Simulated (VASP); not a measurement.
Write the native input for VASP 6.6.1 that does the following.

```yaml
Task: single point
Functional: PBE
Potentials_or_basis: VASP PAW PBE potentials, release 64 (Pt, S)
Cutoff: 520 eV
k_mesh: 12 × 12 × 12
Occupations: fermi-dirac, width 0.03 eV
Spin: no spin polarisation
Dipole_correction: no
Further_INCAR_settings: ALGO = Normal; EDIFF = 1e-07; NBANDS = 15
```

The structure of PtS lies in POSCAR:

```
PtS
1.0
    0.0000000000      2.7074224383      2.7074224383
    2.7074224383      0.0000000000      2.7074224383
    2.7074224383      2.7074224383      0.0000000000
Pt S
1 1
Direct
    0.0000000000      0.0000000000      0.0000000000
    0.2500000000      0.2500000000      0.2500000000
```

The cell comes from a database or a generator and needn't be the stable form of this composition.

The cell isn't the ideal one: cell and atoms relaxed from a first guess.

These files were run (other wordings do the same):

INCAR

```
PREC = Accurate ; ENCUT = 520
EDIFF = 1E-7 ; ISMEAR = -1
SIGMA = 0.03 ; LREAL = F
LASPH = T ; NELM = 100
ALGO = Normal ; ISIF = 2
LWAVE = F ; LCHARG = F
GGA = PE ; NBANDS = 15
```

KPOINTS

```
regular mesh
0
Gamma
  12 12 12
```

Potentials or basis: VASP PAW PBE potentials, release 64 (Pt, S).

Command:

```sh
$ cat potpaw_PBE.64/Pt/POTCAR potpaw_PBE.64/S/POTCAR > POTCAR
$ mpirun -np 1 vasp_std > vasp.out
```

It gave:

The pressure is -0.1 GPa and the band gap on the k mesh is none (metal or under the smearing width).

It took 18 s on 1 thread of Intel(R) Xeon(R) 6975P-C (Granite Rapids) (shared host), peak memory 0.18 GiB.
